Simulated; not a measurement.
# Strain and the gap of CdBr2 (fluorite)

CdBr2 built on the fluorite prototype, relaxed with r2SCAN in a PAW code. Space group Fm-3m (No. 225), cubic; conventional cell a = 6.941 Å, 27.86 Å³ an atom. Around Cd lie 8 Br at 3.01 Å; around Br lie 4 Cd at 3.01 Å.

The axes x, y and z are those of this cell:
```
Cd Br
1.0
     0.00000    3.47043    3.47043
     3.47043    0.00000    3.47043
     3.47043    3.47043    0.00000
Cd Br
1 2
Direct
  0.00000 0.00000 0.00000
  0.25000 0.25000 0.25000
  0.75000 0.75000 0.75000
```

Unstrained: With PBE the valence top lies at X and the conduction bottom at Γ, 0.314 eV higher; the smallest vertical gap, at Γ, is 1.230 eV. With r2SCAN the valence top lies at X and the conduction bottom at Γ, 0.925 eV higher; the smallest vertical gap, at Γ, is 1.854 eV. With HSE06 the valence top lies at X and the conduction bottom at Γ, 1.408 eV higher; the smallest vertical gap, at Γ, is 2.394 eV. Meshes: PBE 6×6×6, r2SCAN 6×6×6, HSE06 4×4×4. Strains are changes of length per length. After each strain the atoms were relaxed again with r2SCAN within the symmetry that the strain leaves, so tilts or polar shifts that break it weren't tested; points keep the names that they have in the unstrained zone. (Calculated; spin-unpolarised; the phase may be known or hypothetical.)

Changes of the least gap in eV (an overlap counts as a negative gap):
```
                                                       strain  volume change (%)  space group     PBE  r2SCAN   HSE06  energy rise, r2SCAN (meV/atom)
                                     uniaxial -4.63 % along z               -4.6       I4/mmm  -0.185  -0.181  -0.174                            23.0
                                 uniaxial +0.98 % along [111]               +1.0         R-3m  -0.022  -0.026  -0.027                             0.2
epitaxial +3.82 % in the xy plane, free normal strain -0.72 %               +7.0       I4/mmm  -0.386  -0.442  -0.444                            27.6
```

Uniaxial -4.63 % along z, other directions held. HSE06: the gap goes from 1.408 to 1.234 eV (-0.174 eV). Stress change with r2SCAN, compression positive: xx +0.75, yy +0.75, zz +6.10 GPa.

Uniaxial +0.98 % along [111], other directions held. HSE06: the gap goes from 1.408 to 1.381 eV (-0.027 eV). Stress change with r2SCAN, compression positive: xx -0.43, yy -0.43, zz -0.43, xy +0.11, xz +0.11, yz +0.11 GPa.

Epitaxial +3.82 % in the xy plane, free normal strain -0.72 %. PBE: gap 0.31 before, none (overlap 0.07) after (eV); it has closed. HSE06: the gap goes from 1.408 to 0.964 eV (-0.444 eV). Stress change with r2SCAN, compression positive: xx -3.79, yy -3.79, zz +0.02 GPa.

The runs are scalar-relativistic, without spin-orbit coupling.

The meshes of the hybrids are coarse, so their gaps aren't converged to the digits shown.

Wall time of the runs with 3 atoms in the input: PBE single point (4 runs), 1 to 8 s each; r2SCAN single point (4 runs), 2.1 to 15 s each; HSE06 single point (4 runs), 18 s to 3.9 min each. They ran on 2 to 4 threads (processor not recorded). This isn't a like-for-like benchmark. The program was a development build.
